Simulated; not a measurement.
A crystal relaxed with r2SCAN has space group Pmm2 (No. 25) and a = 3.639 Å, b = 5.878 Å, c = 6.048 Å.

```tsv
atom	site	x	y	z
Ti	2g	0.0000	0.7473	0.0704
Ti	1c	0.5000	0.0000	0.4492
O	2h	0.5000	0.7264	0.5857
O	2h	0.5000	0.7252	0.1804
O	1a	0.0000	0.0000	0.3303
O	1a	0.0000	0.0000	0.8966
Xx	1d	0.5000	0.5000	0.4122
O	1b	0.0000	0.5000	0.3414
O	1b	0.0000	0.5000	0.8972
```

The r2SCAN gap is indirect, 3.29 eV (k = (0.406, 1/6, -1/2) to S), below the direct gap of 3.47 eV at U–R (0.50 of the way from U). HSE06 gives an indirect gap of 4.53 eV, from k = (0.406, 1/6, -1/2) to S; the least direct gap is 4.72 eV at U–R (0.50 of the way from U). With PBE0 the valence top lies at k = (0.406, 1/6, -1/2) and the conduction bottom at S, 5.29 eV higher; the smallest vertical gap, at U–R (0.50 of the way from U), is 5.48 eV. Meshes: r2SCAN 8×4×4, HSE06 4×4×4, PBE0 4×4×4. r2SCAN's ε∞ is 4.6, 6.0 and 3.5 along x, y and z.

Q: Which element is Xx?
A. Si
B. C
C. Pb
D. Ge

A: A. Xx is Si: a 12-atom cell of Ti3SiO8 built on tetragonal HfO2 (relaxed group Pmm2) (it has left that coordination). Around Ti lie 6 O at 1.79–2.19 Å and 2 Ti at 2.91–2.97 Å; around Ti lie 6 O at 1.81–2.29 Å; around O lie 1 Si at 1.69 Å and 1 Ti at 1.81 Å; around O lie 1 Si at 1.93 Å and 3 Ti at 1.94–2.29 Å; around O lie 4 Ti at 1.96–2.16 Å; around O lie 2 Ti at 1.82 Å; around Si lie 6 O at 1.69–1.93 Å; around O lie 2 Si at 1.87 Å and 2 Ti at 2.19 Å (further sites aren't listed).

Spin-unpolarised throughout. Whether this structure exists isn't addressed.

Where an edge lies off the special points, it is a point of the mesh or the k point where a search put PBE's edge or least direct gap, reused for the other functionals, whose own edges may lie a little apart.

Coordinates of k points refer to the reciprocal vectors of the primitive cell of the runs.

The meshes of the hybrids are coarse, so their gaps aren't converged to the digits shown.

For a response run the program warns that the ground state's bands aren't all converged, so ε∞ carries an extra error.

Timing: 7 timed runs behind this (inputs of 12 atoms) took 6.3 s to 2.4 min of wall time each (median 61 s), on one NVIDIA H100 GPU, with 2 threads of AMD EPYC 7R13 (Zen 3). For example: PBE band structure, 6.3 s; r2SCAN single point, 8.8 s; r2SCAN relaxation, 44 s; PBE0 single point, 72 s; HSE06 single point, 96 s; PBE relaxation, 2.4 min. Each time covers all that its run computed. The hosts were shared, so the times are rough. The program was a development build.
